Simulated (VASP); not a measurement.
A run of VASP 6.6.1 is set up as follows.

File INCAR:

```
PREC = Accurate
ENCUT = 600
EDIFF = 1E-7
ISMEAR = -1
SIGMA = 0.05
LREAL = F
LASPH = T
NELM = 60
ALGO = Normal
ISIF = 3
LWAVE = F
LCHARG = F
GGA = 91
IBRION = 2
NSW = 60
EDIFFG = -0.01
```

File KPOINTS:

```
Automatic mesh
0
Gamma
  10 10 10
```

File POSCAR:

```
RhO2
1.0
    0.0000000000      2.3967611300      2.3967611300
    2.3967611300      0.0000000000      2.3967611300
    2.3967611300      2.3967611300      0.0000000000
Rh O
1 2
Direct
    0.0000000000      0.0000000000      0.0000000000
    0.2500000000      0.2500000000      0.2500000000
    0.7500000000      0.7500000000      0.7500000000
```

Potentials or basis: VASP PAW PBE potentials, release 64 (Rh_pv, O).

Command:

```bash
$ cat potpaw_PBE.64/Rh_pv/POTCAR potpaw_PBE.64/O/POTCAR > POTCAR
$ mpirun -np 1 vasp_std > vasp.out
```

Q: What does it give for the relaxed cell?

A: a = 3.472 Å, b = 3.472 Å, c = 3.472 Å, α = 60.00°, β = 60.00°, γ = 60.00°.

Q: Estimate the band gap on the k mesh.

A: None (metal or under the smearing width).

Q: What does it give for the relaxed volume?

A: 9.87 Å³/atom.

The path:
```csv
step,energy change (eV),largest force (eV/Å),pressure (GPa),volume (Å³)
1,0.0000,0.0000,21.66,27.54
2,0.0920,0.0000,-20.20,32.78
3,-0.1298,0.0000,-0.45,29.65
4,-0.1298,0.0000,-0.05,29.60
```

Caveat: the PAW data sets were made with another functional, which shifts forces and pressure a little; an odd number of electrons without spin polarisation forces a metal; a magnetic or distorted state may lie lower.

The PW91 cell relaxation behind this (3 atoms in its input) took 45 s of wall time on one MPI rank of Intel Xeon 6975P-C (Granite Rapids). The host was shared with other jobs.
